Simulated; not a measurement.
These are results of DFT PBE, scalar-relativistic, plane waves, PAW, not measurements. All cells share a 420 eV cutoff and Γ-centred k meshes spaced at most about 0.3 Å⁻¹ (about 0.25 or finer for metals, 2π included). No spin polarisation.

These are static total energies at zero pressure.

Compare these two cells of NbInS₄, each relaxed at this level.

A.

```cif
data_structure
_symmetry_space_group_name_H-M 'P6/mmm'
_symmetry_Int_Tables_number 191
_cell_length_a 4.5068
_cell_length_b 4.5068
_cell_length_c 6.2283
_cell_angle_alpha 90.000
_cell_angle_beta 90.000
_cell_angle_gamma 120.000
_cell_volume 109.56
loop_
_atom_site_label
_atom_site_type_symbol
_atom_site_symmetry_multiplicity
_atom_site_Wyckoff_symbol
_atom_site_fract_x
_atom_site_fract_y
_atom_site_fract_z
_atom_site_occupancy
Nb1 Nb 1 b 0.00000 0.00000 0.50000 1
In1 In 1 a 0.00000 0.00000 0.00000 1
S1 S 4 h 0.33333 0.66667 0.69289 1
```

B.

```cif
data_structure
_symmetry_space_group_name_H-M 'P4/mmm'
_symmetry_Int_Tables_number 123
_cell_length_a 3.1276
_cell_length_b 3.1276
_cell_length_c 13.6014
_cell_angle_alpha 90.000
_cell_angle_beta 90.000
_cell_angle_gamma 90.000
_cell_volume 133.05
loop_
_atom_site_label
_atom_site_type_symbol
_atom_site_symmetry_multiplicity
_atom_site_Wyckoff_symbol
_atom_site_fract_x
_atom_site_fract_y
_atom_site_fract_z
_atom_site_occupancy
Nb1 Nb 1 d 0.50000 0.50000 0.50000 1
In1 In 1 a 0.00000 0.00000 0.00000 1
S1 S 2 g 0.00000 0.00000 0.60665 1
S2 S 2 h 0.50000 0.50000 0.12333 1
```

Problem. Which form is favoured at zero pressure, and by what margin per atom?

Solution. B is lower, by 0.43 eV/atom. A has space group P6/mmm (No. 191), 18.3 Å³/atom and no gap on its mesh; B has space group P4/mmm (No. 123), 22.2 Å³/atom and no gap. Counting S atoms around In and Nb (those within 1.25 times the shortest such distance or 1.15 times the sum of covalent radii, 1.27 where that leaves under three; the shortest distance is added where it exceeds 1.18 times the sum of covalent radii), A has Nb 12, In 12 from 3.2 Å and B has Nb 8, In 8. A holds S–S pairs (shortest 2.40 Å); in B the shortest S–S distance is 2.90 Å. In A, Nb has 12 S at 2.87 Å and 2 In at 3.11 Å; around In lie 2 Nb at 3.11 Å and 12 S at 3.23 Å; around S lie 1 S at 2.40 Å, 3 S at 2.60 Å, 3 Nb at 2.87 Å and 3 In at 3.23 Å. In B, Nb has 8 S at 2.64 Å and 4 Nb at 3.13 Å; In has 8 S at 2.78 Å and 4 In at 3.13 Å; S on its first site has 4 Nb at 2.64 Å, 1 S at 2.90 Å and 4 S at 3.13 Å; 1 more site not described. Both come from invented guesses. The lowest form computed isn't among them: it has Nb and In ordered on cadmium iodide sites, space group P-3m1 (No. 164), 22.8 Å³/atom and lies 0.33 eV/atom below the best shown.

No dispersion correction is applied, so the spacing and binding between layers, chains or molecules are poorly described (P4/mmm), and this can change margins and order among such cells. Cells relaxed within their symmetry can be saddle points. Some types were kept out of the candidates beforehand, so the set may lack a known form.
